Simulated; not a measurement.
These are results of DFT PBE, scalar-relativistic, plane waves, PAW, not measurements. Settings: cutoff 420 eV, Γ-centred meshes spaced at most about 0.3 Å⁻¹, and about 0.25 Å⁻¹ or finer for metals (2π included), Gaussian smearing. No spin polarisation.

Temperature and zero-point effects are left out.

Compare these two cells of Lu₃HgH₄, each relaxed at this level.

1.

```
Lu Hg H
1.0
     3.47996    2.00916    2.99819
    -3.47996    2.00916    2.99819
     0.00000   -4.01831    2.99819
Lu Hg H
3 1 4
Direct
  0.36300 0.84660 0.36300
  0.36300 0.36300 0.84660
  0.84660 0.36300 0.36300
  0.93910 0.93910 0.93910
  0.54523 0.14847 0.54523
  0.54523 0.54523 0.14847
  0.14847 0.54523 0.54523
  0.61221 0.61221 0.61221
```

2.

```
Lu Hg H
1.0
     3.59762    0.00000    0.00000
     0.00000    3.59762    0.00000
     0.00000    0.00000    8.56131
Lu Hg H
3 1 4
Direct
  0.50000 0.50000 0.71375
  0.50000 0.50000 0.28625
  0.00000 0.00000 0.00000
  0.00000 0.00000 0.50000
  0.50000 0.00000 0.85620
  0.00000 0.50000 0.85620
  0.50000 0.00000 0.14380
  0.00000 0.50000 0.14380
```

Question: Which form is favoured at zero pressure, and by what margin per atom?

Answer: Cell 2 is lower, by 253 meV/atom. Cell 1 has space group R3m (No. 160), 15.7 Å³/atom and no gap on its mesh; cell 2 has space group P4/mmm (No. 123), 13.9 Å³/atom and no gap. Counting H atoms around Hg and Lu (those within 1.25 times the shortest such distance or 1.15 times the sum of covalent radii; the shortest distance is added where it is long for a bond; a slash parts the counts of unlike sites), cell 1 has Lu 4, Hg 4 from 2.9 Å and cell 2 has Lu 4/8, Hg 8 from 3.5 Å. The denser one is the lower, and pressure would at first widen the difference. In cell 1, Lu has 4 H at 2.05–2.10 Å and 1 Hg at 3.07 Å; Hg is surrounded by 4 H at 2.94–2.98 Å and 3 Lu at 3.07 Å; H on a site of symmetry m has 3 Lu at 2.05 Å, 1 H at 2.40 Å, 3 H at 2.71–2.76 Å and 1 Hg at 2.98 Å; 1 more site not described. In cell 2, around Lu on a site of symmetry 4mm lie 4 H at 2.17 Å and 4 Hg at 3.13 Å; around Hg lie 8 Lu at 3.13 Å, 8 H at 3.54 Å and 4 Hg at 3.60 Å; around H lie 4 Lu at 2.17–2.18 Å, 5 H at 2.46–2.54 Å, 8 H at 3.54–3.60 Å and 2 Hg at 3.54 Å; 1 more site not described. Both come from invented guesses.

Spin–orbit coupling, which can matter for Hg, is left out. With hydrogen, zero-point motion can shift such differences by 10 meV/atom or more. Cells relaxed within their symmetry can be saddle points.
